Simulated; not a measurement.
**What hybrid functionals make of Gd2SO2**

```
Gd O S
1.0
     3.85594    0.00000    0.00000
    -1.92797    3.33934    0.00000
     0.00000    0.00000    6.65786
Gd O S
2 2 1
Cartesian
  0.0000 2.2262 1.8662
  1.9280 1.1131 4.7916
  0.0000 2.2262 4.1941
  1.9280 1.1131 2.4638
  0.0000 0.0000 0.0000
```

All runs: unnamed code, plane waves and PAW, scalar-relativistic (no spin–orbit coupling), 4×4×2 k-mesh, Gaussian smearing of 0.05 eV. Semilocal reference PBE +U (Gd: 6.0 eV), antiparallel start: gap 3.27 eV, pressure 2.3 GPa, largest spin moment 6.86 μB. The hybrids carry no U and start from the reference's converged state.

Order these functionals by the gap that they give, smallest first.
A. wPBEh, antiparallel start
B. revPBE0, antiparallel start
C. HSE06-type hybrid with an exact-exchange fraction of 0.5, antiparallel start

A (4.25 eV), B (5.12 eV), C (5.48 eV).

What are the full results?


```tsv
functional	gap	pressure (GPa)	largest spin moment in an atom's sphere (μB)	cutoff (eV)	core-seconds
wPBEh, antiparallel start	4.25 eV	0.4	6.88	420	110
revPBE0, antiparallel start	5.12 eV	1.6	6.88	420	120
HSE06-type hybrid with an exact-exchange fraction of 0.5, antiparallel start	5.48 eV	-1.7	6.91	420	120
```

On shared hosts the hybrid runs at the reference's cutoff took roughly 15 to 17 times the core time of the semilocal one on the same mesh from its converged state, with some more bands.

Caveats: core times come from shared hosts and scatter; gaps are read on a coarse mesh; not tested for a lower state; one pattern of opposed moments was run, and the real order may differ; state of the open shells carried from another run; stress loosely converged; the cell was built on a prototype listed for this compound, which may not be its ambient form.

Hardware for the timed runs behind this: 8 threads of Arm Neoverse V2. The machines were shared, and the program was a development build.
